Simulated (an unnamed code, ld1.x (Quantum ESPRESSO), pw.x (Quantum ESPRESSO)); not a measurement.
**From atom to crystal: TM potential for Nb**

ld1.x (Quantum ESPRESSO) 7.5 input, shortened:

```
&input
   title='Nb', zed=41., rel=1, dft='PBE', iswitch=3,
   config='[Kr] 4d4 5s1 5p0'
 /
 &inputp
   pseudotype=2, tm=.true., lloc=1,
   nlcc=.true., new_core_ps=.true., rcore=1.15
 /
3
5S  1  0   1.00   0.00  2.68  2.68  0.0
4D  3  2   4.00   0.00  1.44  1.44  0.0
5P  2  1   0.00   0.00  3.18  3.18  0.0
 &test
   configts(1)='4d4 5s1 5p0'
 /
```

Atomic tests: cutoffs needed: 40 Ry and 55 Ry (the cutoffs (Ry, on a coarse ladder) from which the occupation-weighted sum of valence levels, in a spherical-Bessel basis at the reference potential, stays within 10 and 1 mRy of its value at 400 Ry); ghost test: no extra level below or beside the all-electron valence levels (s, d, p, f tested) (spherical-Bessel basis up to 400 Ry, 20 bohr box); configuration tests: 1 of 7 tests not solved or not reliable.

Crystal test: fcc Nb in pw.x 7.5, no spin, 13³ k-points, Fermi–Dirac smearing 0.01 Ry, cutoffs 70/280 Ry. The lattice is a test structure that the element need not adopt, and mesh and smearing are coarse.

pw.x input:

```
&control
  calculation='scf', prefix='x', pseudo_dir='./', outdir='./tmp', tstress=.true., disk_io='none'
/
&system
  ibrav=0, nat=1, ntyp=1, ecutwfc=70, ecutrho=280, nbnd=9,
  occupations='smearing', smearing='fd', degauss=0.01
/
&electrons
  conv_thr=1e-09, mixing_beta=0.4, electron_maxstep=70
/
ATOMIC_SPECIES
Nb 1.0 Nb.UPF
CELL_PARAMETERS angstrom
  0.00000000 2.10948094 2.10948094
  2.10948094 0.00000000 2.10948094
  2.10948094 2.10948094 0.00000000
ATOMIC_POSITIONS crystal
Nb 0.0000 0.0000 0.0000
K_POINTS automatic
13 13 13 0 0 0
```

```bash
pw.x < Nb.scf.in > Nb.scf.out
```

How does the run end?

It converges; the pressure is 21.65 GPa against 0.27 GPa from all-electron LAPW. The largest radius (3.18 bohr) exceeds half the bond length (2.82 bohr), so the spheres overlap, which is one possible source of error among others. This is a poor potential for the solid. Atomic configuration tests: 1 of 7 tests not solved or not reliable. The log shows:

```
     using ibrav=0 with symmetry is DISCOURAGED, use correct ibrav instead
     lattice parameter (alat)  =       5.6375  a.u.
     unit-cell volume          =     126.6932 (a.u.)^3
     number of electrons       =         5.00
     number of Kohn-Sham states=            9
     kinetic-energy cutoff     =      70.0000  Ry
     charge density cutoff     =     280.0000  Ry
     scf convergence threshold =      1.0E-09
     Exchange-correlation= PBE
     number of k points=    84  Fermi-Dirac smearing, width (Ry)=  0.0100
     iteration #  1     ecut=    70.00 Ry     beta= 0.40
     total energy              =     -26.21971884 Ry
     estimated scf accuracy    <       0.06828887 Ry
     iteration #  2     ecut=    70.00 Ry     beta= 0.40
     total energy              =     -26.21780657 Ry
     estimated scf accuracy    <       0.01071865 Ry
     iteration #  3     ecut=    70.00 Ry     beta= 0.40
     total energy              =     -26.21954050 Ry
     estimated scf accuracy    <       0.00006941 Ry
     iteration #  4     ecut=    70.00 Ry     beta= 0.40
     total energy              =     -26.21954665 Ry
     estimated scf accuracy    <       0.00001079 Ry
     iteration #  5     ecut=    70.00 Ry     beta= 0.40
     total energy              =     -26.21954867 Ry
     estimated scf accuracy    <       0.00000054 Ry
     iteration #  6     ecut=    70.00 Ry     beta= 0.40
     the Fermi energy is    11.0911 ev
!    total energy              =     -26.21954876 Ry
     estimated scf accuracy    <          4.4E-10 Ry
     smearing contrib. (-TS)   =      -0.00697210 Ry
     The total energy is F=E-TS. E is the sum of the following terms:
     one-electron contribution =       8.22785417 Ry
     hartree contribution      =       0.18212373 Ry
     xc contribution           =     -20.24576832 Ry
     ewald contribution        =     -14.37678624 Ry
     convergence has been achieved in   6 iterations
          total   stress  (Ry/bohr**3)                   (kbar)     P=      216.51
     Message from routine punch:
     Nothing written, as per user request (disk_io='none')
```

Time and hardware: one of the runs behind this took 1.1 s (wall time) on one thread of Arm Neoverse V2. The machine was shared with other jobs.
